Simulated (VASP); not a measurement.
# Ti2C (Fd-3m) in VASP: settings compared

The runs below take Ti2C through relaxation of cell and atoms, single point, with PBE, r2SCAN.

Program: VASP 6.6.1. These are calculated values, not measurements. Logs are shortened: lines on timing, memory, paths and dates and some standing lists are left out, and cuts for length are marked.

### 1 The structure

It takes space group Fd-3m (No. 227, cubic). The conventional cell has a = 8.638 Å, b = 8.638 Å, c = 8.638 Å, α = 90.00°, β = 90.00°, γ = 90.00°. Around Ti (site symmetry 3m) lie 3 C at 2.11 Å. C (site symmetry -3m) is surrounded by 6 Ti at 2.11 Å.

The cell was built by a generator and needn't be a form met in nature.

### 2 Relaxation of cell and atoms, PBE

Input file INCAR:

```
PREC = Accurate ; ENCUT = 520
EDIFF = 1E-6 ; ISMEAR = 0
SIGMA = 0.1 ; LREAL = F
LASPH = T ; NELM = 120
ALGO = Normal ; ISIF = 3
LWAVE = F ; LCHARG = F
GGA = PE ; IBRION = 2
NSW = 90 ; EDIFFG = -0.01
KPAR = 4
```

Input file KPOINTS:

```
Automatic mesh
0
Gamma
  6 6 6
```

Input file POSCAR:

```
Ti2C
1.0
    0.0000000000      4.3190000000      4.3190000000
    4.3190000000      0.0000000000      4.3190000000
    4.3190000000      4.3190000000      0.0000000000
Ti C
8 4
Direct
    0.3812707400      0.3812707400      0.3812707400
    0.3812707400      0.8561877700      0.3812707400
    0.3812707400      0.3812707400      0.8561877700
    0.8687292600      0.8687292600      0.3938122300
    0.8687292600      0.3938122300      0.8687292600
    0.8561877700      0.3812707400      0.3812707400
    0.8687292600      0.8687292600      0.8687292600
    0.3938122300      0.8687292600      0.8687292600
    0.6250000000      0.1250000000      0.6250000000
    0.6250000000      0.6250000000      0.1250000000
    0.1250000000      0.6250000000      0.6250000000
    0.6250000000      0.6250000000      0.6250000000
```

Potentials or basis: VASP PAW PBE potentials, release 64 (Ti_sv, C).

On the command line:

```console
$ cat potpaw_PBE.64/Ti_sv/POTCAR potpaw_PBE.64/C/POTCAR > POTCAR
$ mpirun -np 4 vasp_std > vasp.out
```

OUTCAR:

```text
PREC = Accurate
   ENCUT = 520
   EDIFF = 1E-6
   ISMEAR = 0
   LREAL = F
   LASPH = T
   NELM = 120
   ISIF = 3
   GGA = PE
   IBRION = 2
   NSW = 90
   EDIFFG = -0.01

 ion  position               nearest neighbor table
   1  0.381  0.381  0.381-  10 2.11   9 2.11  11 2.11   2 2.90   3 2.90   6 2.90
   2  0.381  0.856  0.381-  10 2.11  11 2.11  12 2.11   1 2.90   3 2.90   6 2.90
   3  0.381  0.381  0.856-   9 2.11  11 2.11  12 2.11   1 2.90   2 2.90   6 2.90
   4  0.869  0.869  0.394-   9 2.11  11 2.11  12 2.11   5 2.90   7 2.90   8 2.90
   5  0.869  0.394  0.869-  10 2.11  11 2.11  12 2.11   4 2.90   7 2.90   8 2.90
   6  0.856  0.381  0.381-   9 2.11  10 2.11  12 2.11   1 2.90   2 2.90   3 2.90
   7  0.869  0.869  0.869-  10 2.11   9 2.11  11 2.11   4 2.90   5 2.90   8 2.90
   8  0.394  0.869  0.869-   9 2.11  10 2.11  12 2.11   4 2.90   5 2.90   7 2.90
   9  0.625  0.125  0.625-   3 2.11   4 2.11   6 2.11   8 2.11   7 2.11   1 2.11
  10  0.625  0.625  0.125-   2 2.11   5 2.11   6 2.11   8 2.11   7 2.11   1 2.11
  11  0.125  0.625  0.625-   2 2.11   3 2.11   4 2.11   5 2.11   1 2.11   7 2.11
  12  0.625  0.625  0.625-   2 2.11   3 2.11   4 2.11   5 2.11   6 2.11   8 2.11

  LATTYP: Found a face centered cubic cell.
 ALAT       =     8.6380000000

  Lattice vectors:

 A1 = (   0.0000000000,   4.3190000000,   4.3190000000)
 A2 = (   4.3190000000,   0.0000000000,   4.3190000000)
 A3 = (   4.3190000000,   4.3190000000,   0.0000000000)

Analysis of symmetry for initial positions (statically):
=====================================================================
 Subroutine PRICEL returns:
 Original cell was already a primitive cell.

 Routine SETGRP: Setting up the symmetry group for a
 face centered cubic supercell.

 Subroutine GETGRP returns: Found 48 space group operations
 (whereof 24 operations were pure point group operations)
 out of a pool of 48 trial point group operations.

The static configuration has the point symmetry T_d .
 The point group associated with its full space group is O_h .

Analysis of symmetry for dynamics (positions and initial velocities):
=====================================================================
 Subroutine PRICEL returns:
 Original cell was already a primitive cell.

 Routine SETGRP: Setting up the symmetry group for a
 face centered cubic supercell.

 Subroutine GETGRP returns: Found 48 space group operations
 (whereof 24 operations were pure point group operations)
 out of a pool of 48 trial point group operations.

The dynamic configuration has the point symmetry T_d .
 The point group associated with its full space group is O_h .

 Subroutine INISYM returns: Found 48 space group operations
 (whereof 24 operations are pure point group operations),
 and found     1 'primitive' translations

----------------------------------------------------------------------------------------

                                     Primitive cell

  volume of cell :     161.1312

  direct lattice vectors                    reciprocal lattice vectors
     0.000000000  4.319000000  4.319000000    -0.115767539  0.115767539  0.115767539
     4.319000000  0.000000000  4.319000000     0.115767539 -0.115767539  0.115767539
     4.319000000  4.319000000  0.000000000     0.115767539  0.115767539 -0.115767539

  length of vectors
     6.107988376  6.107988376  6.107988376     0.200515259  0.200515259  0.200515259

  position of ions in fractional coordinates (direct lattice)
     0.381270740  0.381270740  0.381270740
     0.381270740  0.856187770  0.381270740
     0.381270740  0.381270740  0.856187770
     0.868729260  0.868729260  0.393812230
     0.868729260  0.393812230  0.868729260
     0.856187770  0.381270740  0.381270740
     0.868729260  0.868729260  0.868729260
     0.393812230  0.868729260  0.868729260
     0.625000000  0.125000000  0.625000000
     0.625000000  0.625000000  0.125000000
     0.125000000  0.625000000  0.625000000
     0.625000000  0.625000000  0.625000000

  ion indices of the primitive-cell ions
   primitive index   ion index
                 1           1
                 2           2
                 3           3
                 4           4
                 5           5
                 6           6
                 7           7
                 8           8
                 9           9
                10          10
                11          11
                12          12

----------------------------------------------------------------------------------------

 KPOINTS: Automatic mesh

Automatic generation of k-mesh.
 Grid dimensions read from file:
 generate k-points for:    6    6    6

 Generating k-lattice:

  Cartesian coordinates                     Fractional coordinates (reciprocal lattice)
    -0.019294590  0.019294590  0.019294590     0.166666667  0.000000000  0.000000000
     0.019294590 -0.019294590  0.019294590     0.000000000  0.166666667  0.000000000
     0.019294590  0.019294590 -0.019294590     0.000000000  0.000000000  0.166666667

  Length of vectors
     0.033419210  0.033419210  0.033419210

  Shift w.r.t. Gamma in fractional coordinates (k-lattice)
     0.000000000  0.000000000  0.000000000

 Subroutine IBZKPT returns following result:
 ===========================================

 Found     16 irreducible k-points:

 Following reciprocal coordinates:
            Coordinates               Weight
  0.000000  0.000000  0.000000      1.000000
  0.166667  0.000000  0.000000      8.000000
  0.333333  0.000000  0.000000      8.000000
  0.500000  0.000000  0.000000      4.000000
  0.166667  0.166667  0.000000      6.000000
  0.333333  0.166667  0.000000     24.000000
[... 8 lines left out ...]
 -0.333333  0.333333  0.166667     24.000000
 -0.333333  0.500000  0.166667     12.000000
   k-points           NKPTS =     16   k-points in BZ     NKDIM =     16   number of bands    NBANDS=     67
   number of dos      NEDOS =    301   number of ions     NIONS =     12
   total plane-waves  NPLWV = 110592
   dimension x,y,z NGX =    48 NGY =   48 NGZ =   48
   dimension x,y,z NGXF=    96 NGYF=   96 NGZF=   96
   ions per type =               8   4
   NGX,Y,Z   is equivalent  to a cutoff of  13.06, 13.06, 13.06 a.u.
   NGXF,Y,Z  is equivalent  to a cutoff of  26.13, 26.13, 26.13 a.u.
 SYSTEM =  unknown system
   PREC   = accura    normal or accurate (medium, high low for compatibility)
   ISTART =      0    job   : 0-new  1-cont  2-samecut
   ICHARG =      2    charge: 1-file 2-atom 10-const
   ISPIN  =      1    spin polarized calculation?
   LNONCOLLINEAR =      F non collinear calculations
   LSORBIT =      F    spin-orbit coupling
   LASPH  =      T    aspherical Exc in radial PAW
   ENCUT  =  520.0 eV  38.22 Ry    6.18 a.u.  11.36 11.36 11.36*2*pi/ulx,y,z
   NELM   =    120;   NELMIN=  2; NELMDL= -5     # of ELM steps
   EDIFF  = 0.1E-05   stopping-criterion for ELM
   LREAL  =      F    real-space projection
   EDIFFG = -.1E-01   stopping-criterion for IOM
   NSW    =     90    number of steps for IOM
   IBRION =      2    ionic relax: 0-MD 1-quasi-New 2-CG
   NFREE  =      1    steps in history (QN), initial steepest desc. (CG)
   ISIF   =      3    stress and relaxation
   ISYM   =      2    0-nonsym 1-usesym 2-fastsym
   POTIM  = 0.5000    time-step for ionic-motion
   TEBEG  =    0.0;   TEEND  =   0.0 temperature during run
   PSTRESS=    0.0 pullay stress
   NELECT =     112.0000    total number of electrons
   NUPDOWN=      -1.0000    fix difference up-down
   EMIN   =  10.00;   EMAX   =-10.00  energy-range for DOS
   EFERMI =   0.00;   METHOD = LEGACY
   ISMEAR =     0;   SIGMA  =   0.10  broadening in eV -4-tet -1-fermi 0-gaus
   EFERMI_NEDOS =   21; number of points for ismear=-14 and -15
   IALGO  =     38    algorithm
   IMIX   =      4    mixing-type and parameters
     AMIX     =   0.40;   BMIX     =  1.00
     AMIX_MAG =   1.60;   BMIX_MAG =  1.00
  volume/ion in A,a.u.               =      13.43        90.61
  Fermi-wavevector in a.u.,A,eV,Ry     =   1.450177  2.740437 28.613228  2.103013
  Thomas-Fermi vector in A             =   2.567819
   LORBIT       =      0    0 simple, 1 ext, 2 COOP (PROOUT), +10 PAW based schemes
   GGA     = PE    functional components
   LHFCALC =     F    Hartree Fock is set to
   AEXX    =    0.0000 exact exchange contribution
   IVDW    =     0    specifies the selected vdW correction
   LEPSILON=     F    determine dielectric tensor
   LRPA    =     F    only Hartree local field effects (RPA)
 conjugate gradient relaxation of ions
 non-spin polarized calculation
 Gauss-broadening in eV      SIGMA  =   0.10
  energy-cutoff  :      520.00
  volume of cell :      161.13
 maximum number of plane-waves:      4361
 NGX is ok and might be reduce to    48
   NGX = 23   NGY = 23   NGZ = 23

--------------------------------------- Ionic step        1  -------------------------------------------

 number of electron     112.0000002 magnetization

 Free energy of the ion-electron system (eV)
  ---------------------------------------------------
  ext. energy  EPLUGINS =         0.00000000
  ---------------------------------------------------
  free energy    TOTEN  =      -107.48265930 eV

  energy without entropy =     -107.45854466  energy(sigma->0) =     -107.47060198

------------------------ aborting loop because EDIFF is reached ----------------------------------------

  FORCE on cell =-STRESS in cart. coord.  units (eV):
  Direction    XX          YY          ZZ          XY          YZ          ZX
  --------------------------------------------------------------------------------------
  -------------------------------------------------------------------------------------
  Total        0.0304200      0.0304200      0.0304200      0.0000000      0.0000000      0.0000000
  in kB        0.3024756      0.3024756      0.3024756      0.0000000      0.0000000      0.0000000
  external PRESSURE =       0.3024756 kB  Pullay stress =       0.0000000 kB
[... 77 lines left out ...]
  energy  without entropy=     -107.4585435893  energy(sigma->0) =     -107.47064326

--------------------------------------- Ionic step        3  -------------------------------------------

 number of electron     112.0000002 magnetization

 Free energy of the ion-electron system (eV)
  ---------------------------------------------------
  ext. energy  EPLUGINS =         0.00000000
  ---------------------------------------------------
  free energy    TOTEN  =      -107.48276318 eV

  energy without entropy =     -107.45859011  energy(sigma->0) =     -107.47067664

 E-fermi :   8.1089     XC(G=0): -11.7191

 val. band max:        8.0995195195   @ k =  -0.1667   0.1667   0.0000
 cond. band min:       8.1497164553   @ k =  -0.3333   0.3333   0.0000
 fundamental gap:      0.0501969358
 Fermi energy:         8.1088606839

 k-point     1 :       0.0000    0.0000    0.0000
  band No.  band energies     occupation
      1     -48.6283      2.00000
      2     -48.5567      2.00000
      3     -48.5465      2.00000
      4     -48.5465      2.00000
      5     -48.5465      2.00000
      6     -48.5229      2.00000
[... 1148 lines left out ...]
  FREE ENERGIE OF THE ION-ELECTRON SYSTEM (eV)
  ---------------------------------------------------
  free  energy   TOTEN  =      -107.4827631783 eV

  energy  without entropy=     -107.4585901061  energy(sigma->0) =     -107.47067664

 reached required accuracy - stopping structural energy minimisation
```

It took 86 s on 4 MPI ranks of AMD EPYC 9R45 (Zen 5), shared host; peak memory 0.38 GiB.

What came out:

```
Free energy                            : -107.4828 eV
Relaxed volume                         : 13.43 Å³/atom
Relaxed cell                           : a = 6.109 Å, b = 6.109 Å, c = 6.109 Å, α = 60.00°, β = 60.00°, γ = 60.00°
Space group after relaxing (to 0.05 Å) : Fd-3m (No. 227)
Energy gained by relaxing              : 0.0 meV/atom
Ionic steps                            : 3
Pressure after relaxing                : -0.1 GPa
Largest force after relaxing           : 0.004 eV/Å
Band gap on the k mesh                 : none (metal or under the smearing width)
```

Forces on the atoms (eV/Å):
```
Ti  -0.002 -0.002 -0.002
Ti   0.002 -0.002  0.002
Ti   0.002  0.002 -0.002
Ti  -0.002 -0.002  0.002
Ti  -0.002  0.002 -0.002
Ti  -0.002  0.002  0.002
Ti   0.002  0.002  0.002
Ti   0.002 -0.002 -0.002
C    0.000  0.000  0.000
C    0.000  0.000  0.000
C    0.000  0.000  0.000
C    0.000  0.000  0.000
```

The path:
```
step  energy change (eV)  largest force (eV/Å)  pressure (GPa)  volume (Å³)
   1              0.0000                0.0276            0.03       161.13
   2             -0.0001                0.0074           -0.15       161.19
   3             -0.0001                0.0039           -0.11       161.17
```

Final structure:
```
Ti C
1.0
     0.00000    4.31937    4.31937
     4.31937    0.00000    4.31937
     4.31937    4.31937    0.00000
Ti C
8 4
Direct
  0.38121 0.38121 0.38121
  0.38121 0.85637 0.38121
  0.38121 0.38121 0.85637
  0.86879 0.86879 0.39363
  0.86879 0.39363 0.86879
  0.85637 0.38121 0.38121
  0.86879 0.86879 0.86879
  0.39363 0.86879 0.86879
  0.62500 0.12500 0.62500
  0.62500 0.62500 0.12500
  0.12500 0.62500 0.62500
  0.62500 0.62500 0.62500
```

### 3 Relaxation of cell and atoms, PBE

Input file INCAR:

```
PREC = Accurate ; ENCUT = 520
EDIFF = 1E-7 ; ISMEAR = 0
SIGMA = 0.1 ; LREAL = F
LASPH = T ; NELM = 120
ALGO = Normal ; ISIF = 3
LWAVE = F ; LCHARG = F
GGA = PE ; IBRION = 2
NSW = 60 ; EDIFFG = -0.005
POTIM = 0.3 ; KPAR = 4
```

KPOINTS is that of step 2.

Input file POSCAR:

```
Ti2C                                    
1.0
    0.0000000000      4.3193671622      4.3193671622
    4.3193671622      0.0000000000      4.3193671622
    4.3193671622      4.3193671622      0.0000000000
  Ti              C             
     8     4
Direct
     0.3812088420717851    0.3812088420717851    0.3812088420717851
     0.3812088420717851    0.8563734637846366    0.3812088420717851
     0.3812088420717851    0.3812088420717851    0.8563734637846366
     0.8687911579282149    0.8687911579282149    0.3936265362153633
     0.8687911579282149    0.3936265362153633    0.8687911579282149
     0.8563734637846366    0.3812088420717851    0.3812088420717851
     0.8687911579282149    0.8687911579282149    0.8687911579282149
     0.3936265362153633    0.8687911579282149    0.8687911579282149
     0.6250000000000000    0.1250000000000000    0.6250000000000000
     0.6250000000000000    0.6250000000000000    0.1250000000000000
     0.1250000000000000    0.6250000000000000    0.6250000000000000
     0.6250000000000000    0.6250000000000000    0.6250000000000000
```

Potentials or basis: VASP PAW PBE potentials, release 64 (Ti_sv, C).

On the command line:

```console
$ cat potpaw_PBE.64/Ti_sv/POTCAR potpaw_PBE.64/C/POTCAR > POTCAR
$ mpirun -np 4 vasp_std > vasp.out
```

Wall time 2.4 min (4 MPI ranks of AMD EPYC 9R45 (Zen 5), shared host); peak memory 0.38 GiB.

It converged, with:

| Property | Result |
| --- | --- |
| Free energy | -107.4828 eV |
| Relaxed volume | 13.42 Å³/atom |
| Relaxed cell | a = 6.107 Å, b = 6.107 Å, c = 6.107 Å, α = 60.00°, β = 60.00°, γ = 60.00° |
| Space group after relaxing (to 0.05 Å) | Fd-3m (No. 227) |
| Energy gained by relaxing | 0.0 meV/atom |
| Ionic steps | 5 |
| Pressure after relaxing | 0.0 GPa |
| Band gap on the k mesh | none (metal or under the smearing width) |

Final structure:
```yaml
crystal:
  lattice:
    - [0.00000, 4.31861, 4.31861]
    - [4.31861, 0.00000, 4.31861]
    - [4.31861, 4.31861, 0.00000]
  atoms:
    - { symbol: Ti, position: [0.38118, 0.38118, 0.38118] }
    - { symbol: Ti, position: [0.38118, 0.85645, 0.38118] }
    - { symbol: Ti, position: [0.38118, 0.38118, 0.85645] }
    - { symbol: Ti, position: [0.86882, 0.86882, 0.39355] }
    - { symbol: Ti, position: [0.86882, 0.39355, 0.86882] }
    - { symbol: Ti, position: [0.85645, 0.38118, 0.38118] }
    - { symbol: Ti, position: [0.86882, 0.86882, 0.86882] }
    - { symbol: Ti, position: [0.39355, 0.86882, 0.86882] }
    - { symbol: C, position: [0.62500, 0.12500, 0.62500] }
    - { symbol: C, position: [0.62500, 0.62500, 0.12500] }
    - { symbol: C, position: [0.12500, 0.62500, 0.62500] }
    - { symbol: C, position: [0.62500, 0.62500, 0.62500] }
```

Levels at points of the mesh, in eV from the Fermi level:
```csv
k point,band 54,band 55,band 56,band 57,band 58,band 59
"(0.00, 0.00, 0.00)",-0.68,-0.68,0.26,0.72,0.72,0.72
"(0.50, 0.00, 0.00)",-0.68,-0.68,-0.25,0.34,0.75,0.75
"(0.50, 0.50, 0.00)",-0.60,-0.47,-0.47,0.35,0.35,0.47
```

### 4 Single point, r2SCAN

Input file INCAR:

```
  PREC = Accurate
  ENCUT = 520
  EDIFF = 1E-6
  ISMEAR = 0
  SIGMA = 0.1
  LREAL = F
  LASPH = T
  NELM = 150
  ALGO = Normal
  ISIF = 2
  LWAVE = F
  LCHARG = F
  METAGGA = R2SCAN
  LMIXTAU = T
  NBANDS = 68
  KPAR = 4
```

Input file KPOINTS:

```
regular mesh
0
Gamma
  6 6 6
```

Input file POSCAR:

```
Ti2C                                    
1.0
   -0.0000000000      4.3186096616      4.3186096616
    4.3186096616      0.0000000000      4.3186096616
    4.3186096616      4.3186096616      0.0000000000
  Ti              C             
     8     4
Direct
     0.3811835242292747    0.3811835242292747    0.3811835242292747
     0.3811835242292747    0.8564494173121679    0.3811835242292747
     0.3811835242292747    0.3811835242292747    0.8564494173121679
     0.8688164757707253    0.8688164757707253    0.3935505826878321
     0.8688164757707253    0.3935505826878321    0.8688164757707253
     0.8564494173121679    0.3811835242292747    0.3811835242292747
     0.8688164757707253    0.8688164757707253    0.8688164757707253
     0.3935505826878321    0.8688164757707253    0.8688164757707253
     0.6250000000000000    0.1250000000000000    0.6250000000000000
     0.6250000000000000    0.6250000000000000    0.1250000000000000
     0.1250000000000000    0.6250000000000000    0.6250000000000000
     0.6250000000000000    0.6250000000000000    0.6250000000000000
```

On the command line:

```console
$ cat potpaw_PBE.64/Ti_sv/POTCAR potpaw_PBE.64/C/POTCAR > POTCAR
$ mpirun -np 4 vasp_std > vasp.out
```

Wall time 3.4 min (4 MPI ranks of AMD EPYC 9R45 (Zen 5), shared host); peak memory 0.42 GiB.

It converged, with:

| Item | Value |
| --- | --- |
| Free energy | -152.3890 eV |
| Pressure | -0.5 GPa |
| Largest force | 0.021 eV/Å |
| Band gap on the k mesh | none (metal or under the smearing width) |

Forces on the atoms (eV/Å):
```
Ti   0.012  0.012  0.012
Ti  -0.012  0.012 -0.012
Ti  -0.012 -0.012  0.012
Ti   0.012  0.012 -0.012
Ti   0.012 -0.012  0.012
Ti   0.012 -0.012 -0.012
Ti  -0.012 -0.012 -0.012
Ti  -0.012  0.012  0.012
C    0.000  0.000  0.000
C    0.000  0.000  0.000
C    0.000  0.000  0.000
C    0.000  0.000  0.000
```

Levels at points of the mesh, in eV from the Fermi level:
```csv
k point,band 52,band 53,band 54,band 55,band 56,band 57,band 58,band 59,band 60,band 61
"(0.00, 0.00, 0.00)",-1.56,-0.86,-0.86,-0.86,0.15,0.84,0.84,0.84,1.17,1.17
"(0.50, 0.00, 0.00)",-0.97,-0.93,-0.69,-0.69,-0.23,0.39,0.81,0.81,0.84,0.84
"(0.50, 0.50, 0.00)",-0.87,-0.56,-0.56,-0.48,-0.48,0.38,0.38,0.50,0.50,0.68
```

Caveat: the PAW data sets were made with another functional, which shifts forces and pressure a little.
